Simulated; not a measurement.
Relaxing scandium (simple cubic)

Computed with DFT, revPBE, plane waves (420 eV) with PAW, scalar-relativistic. The PAW files were generated under PBE, with cores re-solved for the functional.

k-point mesh 10×10×10, Fermi-Dirac smearing 0.1 eV, no spin polarisation. Cell and atoms relax.

Starting structure:

```yaml
crystal:
  lattice:
    - [3.00008, 0.00000, 0.00000]
    - [0.00000, 3.00008, 0.00000]
    - [0.00000, 0.00000, 3.00008]
  atoms:
    - { symbol: Sc, position: [0.00000, 0.00000, 0.00000] }
```

Problem. The pressure at the start is 0.3 GPa. By how much does the volume change?

Solution. From 27.00 to 27.22 Å³ per atom, 0.8 %. The final cell has a = 3.008 Å.

Problem. How much energy does the relaxation gain?

Solution. 0.3 meV per atom.

Path of the relaxation (the plane waves are chosen anew near the end, which can shift the energy a little):

| step | E − E(final) (meV/atom) | V (Å³/atom) | P (GPa) | max force (eV/Å) |
| --- | --- | --- | --- | --- |
| 0 | 0.25 | 27.002 | 0.32 | 0.000 |
| 1 | 0.04 | 27.221 | 0.05 | 0.000 |
| 2 | 0.00 | 27.221 | 0.05 | 0.000 |

The revPBE relaxation behind this took 2.5 s (wall time) on 2 threads (processor not recorded). The program was a development build.
